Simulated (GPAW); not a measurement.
Set up this calculation in GPAW 26.7.0, as an ASE script.

- Task: band structure
- Functional: TPSS
- Potentials or basis: GPAW PAW data sets (gpaw-data 1.2.1)
- Cutoff: 600 eV
- Basis: pw
- k mesh: 9 × 9 × 6
- Occupations: fermi-dirac, width 0.05 eV
- Spin: no spin polarisation
- Eigensolver: davidson
- Maxiter: 150
- Band path: GXMGZRAZ,XR,MA
- Band points: 80

The structure of AgAu lies in AgAu.xyz:

```xyz
2
Lattice="2.9180000000 0.0000000000 0.0000000000 0.0000000000 2.9180000000 0.0000000000 0.0000000000 0.0000000000 4.1895200000" Properties=species:S:1:pos:R:3 pbc="T T T"
Ag     0.0000000000      0.0000000000      0.0000000000
Au     1.4590000000      1.4590000000      2.0947600000
```

The cell was built by a generator and needn't be a form met in nature.

One way to write it, as run:

run.py

```python
from ase.dft.bandgap import bandgap
from ase.io import read, write
from ase.units import GPa
from gpaw import GPAW, PW

atoms = read('AgAu.xyz')

calc = GPAW(mode=PW(600),
            xc='MGGA_X_TPSS+MGGA_C_TPSS',
            kpts={'size': (9, 9, 6), 'gamma': True},
            occupations={'name': 'fermi-dirac', 'width': 0.05},
            nbands=27,
            convergence={'density': 1e-05, 'energy': 1e-05},
            eigensolver='davidson',
            maxiter=150,
            txt='gpaw.txt')
atoms.calc = calc
energy = atoms.get_potential_energy()
forces = atoms.get_forces()
stress = atoms.get_stress()
calc.write('gs.gpw')
write('result.traj', atoms)
print(f'Energy: {energy:.6f} eV')
print('Forces (eV/A):')
print(forces.round(4))
print('Stress (GPa):', (stress / GPa).round(3))
print('Fermi level:', round(calc.get_fermi_level(), 4), 'eV')
print(f'Gap: {bandgap(calc)[0]:.4f} eV, direct: {bandgap(calc, direct=True)[0]:.4f} eV')

path = atoms.cell.bandpath('GXMGZRAZ,XR,MA', npoints=80, eps=1e-4)
bs_calc = calc.fixed_density(kpts=path, symmetry='off', nbands=39,
                             convergence={'bands': 'CBM+6.0', 'eigenstates': 1e-6}, txt='bands.txt')
bs = bs_calc.band_structure()
bs.write('bs.json')
print(f'Gap on the path: {bandgap(bs_calc)[0]:.4f} eV')
```

Potentials or basis: GPAW PAW data sets (gpaw-data 1.2.1), pw.

Launch:

```console
$ OMP_NUM_THREADS=1 python run.py
```

It gave:

```yaml
Pressure: -4.1 GPa
Band_gap_along_the_path: none (metal or under the smearing width)
```

Caveat: with these Cu and Au data sets, volumes or pressures lay over 1.5 % or 2 GPa off other programs in two to four cells of ten; the PAW data sets were made with another functional, which shifts forces and pressure a little; spin-orbit coupling is left out, which moves the levels of the heavy elements.

It took 4.6 min on 1 thread of Intel(R) Xeon(R) Platinum 8488C (Sapphire Rapids) (shared host), peak memory 0.47 GiB.
